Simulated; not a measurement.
Computed with DFT PBE, scalar-relativistic, plane waves, PAW. All cells share a 420 eV cutoff and Γ-centred k meshes spaced about 0.3 Å⁻¹ or finer (0.25 for metals, 2π included). No spin polarisation.

Temperature and zero-point effects are left out.

Two relaxed structures of Tl₂Cu₂GeTe:

A.

```cif
data_structure
_symmetry_space_group_name_H-M 'P4mm'
_symmetry_Int_Tables_number 99
_cell_length_a 4.0943
_cell_length_b 4.0943
_cell_length_c 8.5857
_cell_angle_alpha 90.000
_cell_angle_beta 90.000
_cell_angle_gamma 90.000
_cell_volume 143.92
loop_
_atom_site_label
_atom_site_type_symbol
_atom_site_symmetry_multiplicity
_atom_site_Wyckoff_symbol
_atom_site_fract_x
_atom_site_fract_y
_atom_site_fract_z
_atom_site_occupancy
Tl1 Tl 1 a 0.00000 0.00000 0.60611 1
Tl2 Tl 1 b 0.50000 0.50000 0.32495 1
Cu1 Cu 2 c 0.00000 0.50000 0.01897 1
Ge1 Ge 1 a 0.00000 0.00000 0.19182 1
Te1 Te 1 b 0.50000 0.50000 0.81918 1
```

B.

```cif
data_structure
_symmetry_space_group_name_H-M 'P-3m1'
_symmetry_Int_Tables_number 164
_cell_length_a 4.3100
_cell_length_b 4.3100
_cell_length_c 9.8012
_cell_angle_alpha 90.000
_cell_angle_beta 90.000
_cell_angle_gamma 120.000
_cell_volume 157.68
loop_
_atom_site_label
_atom_site_type_symbol
_atom_site_symmetry_multiplicity
_atom_site_Wyckoff_symbol
_atom_site_fract_x
_atom_site_fract_y
_atom_site_fract_z
_atom_site_occupancy
Tl1 Tl 2 d 0.66667 0.33333 0.79996 1
Cu1 Cu 2 d 0.66667 0.33333 0.51685 1
Ge1 Ge 1 b 0.00000 0.00000 0.50000 1
Te1 Te 1 a 0.00000 0.00000 0.00000 1
```

Task: Which would you expect to be lower, and how large is the difference?

Result: B is lower, by 9 meV/atom. A has space group P4mm (No. 99), 24.0 Å³/atom and no gap on its mesh; B has space group P-3m1 (No. 164), 26.3 Å³/atom and no gap. The shortest distance is 2.53 Å (Cu–Ge) in A and 2.49 Å (Cu–Ge) in B. The lower one is the more open, so pressure narrows the difference. In A, Tl on its first site has 4 Te at 3.42 Å, 1 Ge at 3.56 Å, 4 Tl at 3.77 Å, 4 Cu at 4.09 Å and 4 Tl at 4.09 Å; around Cu lie 2 Ge at 2.53 Å, 2 Te at 2.67 Å, 4 Cu at 2.90 Å and 2 Tl at 3.33 Å; around Ge lie 4 Cu at 2.53 Å, 4 Tl at 3.11 Å and 1 Tl at 3.56 Å; Te is surrounded by 4 Cu at 2.67 Å and 4 Tl at 3.42 Å; 1 more site not described. In B, Tl is surrounded by 1 Cu at 2.77 Å and 3 Te at 3.17 Å; Cu is surrounded by 3 Ge at 2.49 Å, 3 Cu at 2.51 Å and 1 Tl at 2.77 Å; Ge is surrounded by 6 Cu at 2.49 Å; Te is surrounded by 6 Tl at 3.17 Å. Both come from trial cells of a structure search.

The k mesh leaves some 4 meV/atom of noise in the energy of each metallic cell. These runs have no spin–orbit coupling, which can matter for Te and Tl. With atoms moved at random, B came back. A had no clear such test and can be a saddle point.

Wall times, where recorded: PBE cell relaxation (2 runs, 6 atoms), 67 to 69 s each on one thread; PBE phonon run, 8.2 min on 3 threads. They ran on AMD EPYC 9R45 (Zen 5). Launch command of the longest: `dft run input.yaml --threads 3 --pin off --max-ram 7680MiB --backend cpu --events-out ev --progress --plain --runs-dir out`. This isn't a like-for-like benchmark. The hosts were shared, and the program was a development build.
